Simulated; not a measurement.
Computed with DFT PBE, scalar-relativistic, plane waves, PAW. All cells share a 420 eV cutoff and Γ-centred k meshes spaced about 0.3 Å⁻¹ or finer (0.25 for metals, 2π included). No spin polarisation in the final relaxations.

All energies are static (0 K, no zero-point motion). All come from trial cells, and lower structures may exist.

Question: Which of these relaxed structures of Be2CdSe3 is the lowest in energy?
A.

```cif
data_structure
_symmetry_space_group_name_H-M 'Cmc2_1'
_symmetry_Int_Tables_number 36
_cell_length_a 11.6438
_cell_length_b 6.7340
_cell_length_c 6.3245
_cell_angle_alpha 90.000
_cell_angle_beta 90.000
_cell_angle_gamma 90.000
_cell_volume 495.90
loop_
_atom_site_label
_atom_site_type_symbol
_atom_site_symmetry_multiplicity
_atom_site_Wyckoff_symbol
_atom_site_fract_x
_atom_site_fract_y
_atom_site_fract_z
_atom_site_occupancy
Be1 Be 8 b 0.32734 0.84136 0.49301 1
Cd1 Cd 4 a 0.50000 0.67685 0.99638 1
Se1 Se 8 b 0.69036 0.85384 0.13525 1
Se2 Se 4 a 0.50000 0.28701 0.07711 1
```

B.

```cif
data_structure
_symmetry_space_group_name_H-M 'Imm2'
_symmetry_Int_Tables_number 44
_cell_length_a 3.8285
_cell_length_b 11.6225
_cell_length_c 5.5875
_cell_angle_alpha 90.000
_cell_angle_beta 90.000
_cell_angle_gamma 90.000
_cell_volume 248.63
loop_
_atom_site_label
_atom_site_type_symbol
_atom_site_symmetry_multiplicity
_atom_site_Wyckoff_symbol
_atom_site_fract_x
_atom_site_fract_y
_atom_site_fract_z
_atom_site_occupancy
Be1 Be 4 d 0.00000 0.32821 0.00111 1
Cd1 Cd 2 a 0.00000 0.00000 0.00801 1
Se1 Se 2 b 0.50000 0.00000 0.68189 1
Se2 Se 4 d 0.00000 0.18789 0.27893 1
```

C.

```cif
data_structure
_symmetry_space_group_name_H-M 'I-4m2'
_symmetry_Int_Tables_number 119
_cell_length_a 3.8311
_cell_length_b 3.8311
_cell_length_c 17.1100
_cell_angle_alpha 90.000
_cell_angle_beta 90.000
_cell_angle_gamma 90.000
_cell_volume 251.13
loop_
_atom_site_label
_atom_site_type_symbol
_atom_site_symmetry_multiplicity
_atom_site_Wyckoff_symbol
_atom_site_fract_x
_atom_site_fract_y
_atom_site_fract_z
_atom_site_occupancy
Be1 Be 4 e 0.00000 0.00000 0.32333 1
Cd1 Cd 2 a 0.00000 0.00000 0.00000 1
Se1 Se 2 d 0.50000 0.00000 0.25000 1
Se2 Se 4 f 0.00000 0.50000 0.10576 1
```

D.

```cif
data_structure
_symmetry_space_group_name_H-M 'P3m1'
_symmetry_Int_Tables_number 156
_cell_length_a 3.8637
_cell_length_b 3.8637
_cell_length_c 9.7701
_cell_angle_alpha 90.000
_cell_angle_beta 90.000
_cell_angle_gamma 120.000
_cell_volume 126.31
loop_
_atom_site_label
_atom_site_type_symbol
_atom_site_symmetry_multiplicity
_atom_site_Wyckoff_symbol
_atom_site_fract_x
_atom_site_fract_y
_atom_site_fract_z
_atom_site_occupancy
Be1 Be 1 b 0.33333 0.66667 0.35150 1
Be2 Be 1 c 0.66667 0.33333 0.65091 1
Cd1 Cd 1 a 0.00000 0.00000 0.01111 1
Se1 Se 1 c 0.66667 0.33333 0.87664 1
Se2 Se 1 a 0.00000 0.00000 0.28041 1
Se3 Se 1 b 0.33333 0.66667 0.57942 1
```

Answer: A. It has Be and Cd ordered on wurtzite sites, space group Cmc2_1 (No. 36); the next, B, with Be and Cd ordered on zinc blende sites, space group Imm2 (No. 44), lies 16 meV/atom higher. Counting Se atoms around Be and Cd (those within 1.25 times the shortest such distance or 1.15 times the sum of covalent radii, 1.27 where that leaves under three), the lowest and the next both have Be 4, Cd 4.

With atoms moved at random, Cmc2_1 and I-4m2 came back. Without a clear test, and held by symmetry: Imm2 and P3m1.

Some structure types and database cells were kept out of the candidates from the start, so a known form may be missing.

Time and hardware: 8 of the runs behind this (PBE cell relaxation; inputs of 6 to 12 atoms) took 26 s to 8.3 min of wall time each (median 2.3 min), on one thread of Arm Neoverse V1. Launch command: `dft run input.yaml --threads 1 --pin off --max-ram 2560MiB --backend cpu --events-out ev --progress --plain --runs-dir out`. The hosts were shared, so the times are rough. The program was a development build.
